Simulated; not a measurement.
# Structure relaxation of KRhO₂

Method: DFT PBE, scalar-relativistic, plane waves, PAW. Cutoff 420 eV, Γ-centred k mesh, Gaussian smearing, no spin polarisation in the final step.

KRhO₂ was placed on the layered alpha-NaFeO2 structure type (R-3m, No. 166), with K in place of Na, Rh in place of Fe, at a guessed volume.

```yaml
crystal:
  lattice:
    - [1.73193, 0.99993, 6.09452]
    - [-1.73193, 0.99993, 6.09452]
    - [0.00000, -1.99986, 6.09452]
  atoms:
    - { symbol: K, position: [0.00000, 0.00000, 0.00000] }
    - { symbol: Rh, position: [0.50000, 0.50000, 0.50000] }
    - { symbol: O, position: [0.22200, 0.22200, 0.22200] }
    - { symbol: O, position: [0.77800, 0.77800, 0.77800] }
```

Cell and atoms relax at zero pressure; the relaxation can't lower the symmetry of the start. After a coarse first stage the cell is made exact in the group found at 0.06 Å.

Formation energies are uncorrected and refer to the elements' standard structures at the same level (O₂ as a molecule).

Task: Which crystal results?

Result: It keeps R-3m (No. 166). The result still has the layered alpha-NaFeO2 structure. Conventional cell: a = 3.237 Å, c = 17.153 Å. K is coordinated by 6 O at 2.67 Å; around Rh lie 6 O at 2.10 Å; O has 3 Rh at 2.10 Å.

Space group R-3m:H (No. 166). a = 3.237 Å, b = 3.237 Å, c = 17.153 Å, α = 90.00°, β = 90.00°, γ = 120.00°
| atom | site | symmetry | x | y | z |
| --- | --- | --- | --- | --- | --- |
| K | 3a | -3m | 0.0000 | 0.0000 | 0.0000 |
| Rh | 3b | -3m | 0.6667 | 0.3333 | 0.8333 |
| O | 6c | 3m | 0.3333 | 0.6667 | 0.8892 |

Task: What are its volume, energy, density and gap?

Result: The volume per atom is 12.97 Å³, the density is 5.57 g/cm³ and the energy over the elements is -1.048 eV/atom. The gap on the 12×12×12 mesh is 1.30 eV.

The final run used a 12×12×12 mesh on its 4-atom cell and 0.02 eV smearing. Symmetry constrained the relaxation, so the result can be a saddle point.

Cost: 3 runs of about 0.35 core-minutes in all, on AMD EPYC 9R45 (Zen 5) (shared hosts).